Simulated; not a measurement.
# An O vacancy next to an O vacancy in corundum Al2O3, 118 atoms, charge 0

All numbers come from an electronic-structure code (PAW, plane waves, no spin–orbit coupling) at the single k point (¼, ¼, ¼) without its symmetry partners. The atoms were relaxed with PBEsol in a fixed cell; other functionals are single points on those atoms unless said otherwise. The valence top and gap of the host come from its small cell on a dense mesh, with the band extrema sought between the mesh points, lined up by the mean potential, PBEsol gap 6.03 eV, HSE06 gap 7.99 eV.

Cell: a = 9.548 Å, b = 9.548 Å, c = 13.014 Å, α = 90.00°, β = 90.00°, γ = 120.00°.

Nearest atoms after relaxation, from the placed atom (for vacancies from the middle of the vacant sites): Al at 1.50 Å, Al at 1.50 Å, O at 2.19 Å, Al at 2.23 Å, Al at 2.24 Å, O at 2.35 Å, O at 2.35 Å, O at 2.57 Å.

Chemical potentials μ are those of reference phases of the elements at zero temperature by the same functional (the usual solids, diamond for C, grey Sn, and the molecules H2, N2, O2, F2, Cl2, Br2 and S8).

```csv
functional,E(defect) − E(host) − Σ nμ + q·E_VBM (eV),monopole (eV),alignment (eV),formation energy at E_F = VBM (eV),moment (μB),"wall time, shared host"
PBEsol,13.61,0.00,0.00,13.61,0 (no spin),5.3 s on NVIDIA GB200 (relaxation)
```

(1) Estimate the formation energy and moment that HSE06 gives on these atoms.

HSE06 one-electron levels near the gap (the ten most localised at most), from the host's valence top:

```csv
level (eV),spin,filling,atoms sharing it,element of the atom with most weight
-0.28,both,2.00,57.2,spread
-0.26,both,2.00,55.5,spread
-0.22,both,2.00,65.5,spread
-0.21,both,2.00,67.1,spread
-0.17,both,2.00,58.8,spread
-0.11,both,2.00,67.4,spread
1.99,both,2.00,12.3,Al
3.45,both,2.00,12.1,Al
7.76,both,0.00,11.8,Al
```

All elements are taken at their own reference at once; growth conditions shift these energies, within the limits that competing phases set.

One k point and a cell of this size can leave errors of several tenths of an eV in such numbers.

Results:

(1) 14.06 eV at E_F = VBM, moment 0 (no spin).
